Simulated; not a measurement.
The calculation used DFT PBE, scalar-relativistic, plane waves, PAW. All cells share a 420 eV cutoff and Γ-centred k meshes spaced about 0.3 Å⁻¹ or finer (0.25 for metals, 2π included). No spin polarisation.

These are static total energies at zero pressure.

Compare these two cells of Si2C3, each relaxed at this level.

1.

Space group I-4m2 (No. 119). a = 2.984 Å, b = 2.984 Å, c = 21.441 Å, α = 90.00°, β = 90.00°, γ = 90.00°
```csv
atom,site,symmetry,x,y,z
Si,4e,2mm.,0.5000,0.5000,0.0935
Si,4e,2mm.,0.0000,0.0000,0.1977
C,4f,2mm.,0.5000,0.0000,0.1455
C,2c,-4m2,0.0000,0.5000,0.2500
C,2a,-4m2,0.0000,0.0000,0.0000
C,4f,2mm.,0.0000,0.5000,0.4590
```

2.

Space group Pnnm (No. 58). a = 4.639 Å, b = 7.784 Å, c = 3.056 Å, α = 90.00°, β = 90.00°, γ = 90.00°
```csv
atom,site,symmetry,x,y,z
Si,4g,..m,0.4127,0.1438,0.5000
C,2a,..2/m,0.5000,0.5000,0.5000
C,4g,..m,0.6575,0.3492,0.5000
```

Question: Which would you expect to be lower, and how large is the difference?

Answer: Cell 1 is lower, by 0.43 eV/atom. Cell 1 has Si and C ordered on diamond sites, space group I-4m2 (No. 119), 9.5 Å³/atom and a gap of 1.17 eV on its mesh; cell 2 has space group Pnnm (No. 58), 11.0 Å³/atom and no gap. Counting C atoms around Si (those within 1.25 times the shortest such distance or 1.15 times the sum of covalent radii, 1.27 where that leaves under three), cell 1 has Si 4 and cell 2 has Si 3. Cell 1 holds C–C nets (shortest 1.73 Å); cell 2 holds Si–Si pairs (shortest 2.38 Å) and C–C units of three or more atoms (shortest 1.38 Å). The denser one is the lower, and pressure would at first widen the difference. Even the lower one lies +0.15 eV/atom against the reference forms of the elements (uncorrected), so neither is stable at this level. Both come from trial cells of a structure search.

Kohn–Sham gaps at this level usually fall short of measured ones. Trial moments fell under 0.15 μB along the way in Pnnm; another start might hold them. With atoms moved at random, cell 1 came back. Cell 2 had no clear such test and can be a saddle point.

Wall times with 10 atoms in the input, where recorded: PBE single point (2 runs), 23 s each; PBE cell relaxation (2 runs), 2 to 2.9 min each. They ran on one thread of Arm Neoverse V2. Launch command: `dft run input.yaml --threads 1 --pin off --max-ram 2560MiB --backend cpu --events-out ev --progress --plain --runs-dir out`. This isn't a like-for-like benchmark. The hosts were shared, and the program was a development build.
